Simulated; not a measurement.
The system is LiP.

```xyz
2
Lattice="2.2559 1.3025 1.8662 -2.2559 1.3025 1.8662 0.0000 -2.6049 1.8662" Properties=species:S:1:pos:R:3 pbc="T T T"
Li    0.0000    0.0000    2.7992
P     0.0000    0.0000    0.0000
```

The cell was built by a generator and needn't be a form met in nature.

| Item | Value |
| --- | --- |
| Program | unnamed code |
| Task | single point |
| Functional | PBE |
| Potentials or basis | all-electron LAPW, scalar-relativistic |
| Cutoff | 125 eV (chosen from the basis error) |
| Basis error allowed | 0.001 eV/atom |
| k mesh | 8 × 8 × 8 |
| Occupations | fermi-dirac, width 0.05 eV |
| Spin | no spin polarisation |

On this cell: pressure -6.8 GPa; largest force under 0.003 eV/Å; band gap on the k mesh none (metal or under the smearing width).

The same run follows on a disturbed copy (atoms moved at random, drawn with an rms of 0.05 Å):

```
Li P
1.0
     2.25594    1.30247    1.86616
    -2.25594    1.30247    1.86616
     0.00000   -2.60494    1.86616
Li P
1 1
Cartesian
  -0.0293 -0.0295 2.7779
  0.0357 -0.0297 -0.0234
```

What does the disturbed cell give?

The energy (extrapolated to zero smearing) moves by +1.4 meV/atom; pressure -6.7 GPa; largest force 0.087 eV/Å; band gap on the k mesh none (metal or under the smearing width).

Forces in eV/Å, atoms in the order of the input:
```
Li   0.087  0.000 -0.002
P   -0.087  0.000  0.002
```

Stress tensor (GPa, compression positive):
```
-6.58  0.00  0.00
 0.00 -6.63 -0.05
 0.00 -0.05 -6.96
```

Of two timed runs behind this (PBE single point; inputs of 2 atoms), the shorter needed 4 s of wall time and the longer 21 s, on one thread of Arm Neoverse V1. Launch command: `dft run input.yaml --threads 1 --pin off --max-ram 3072MiB --backend cpu --events-out ev --progress --plain --runs-dir out`. The hosts were shared, so the times are rough. The program was a development build.
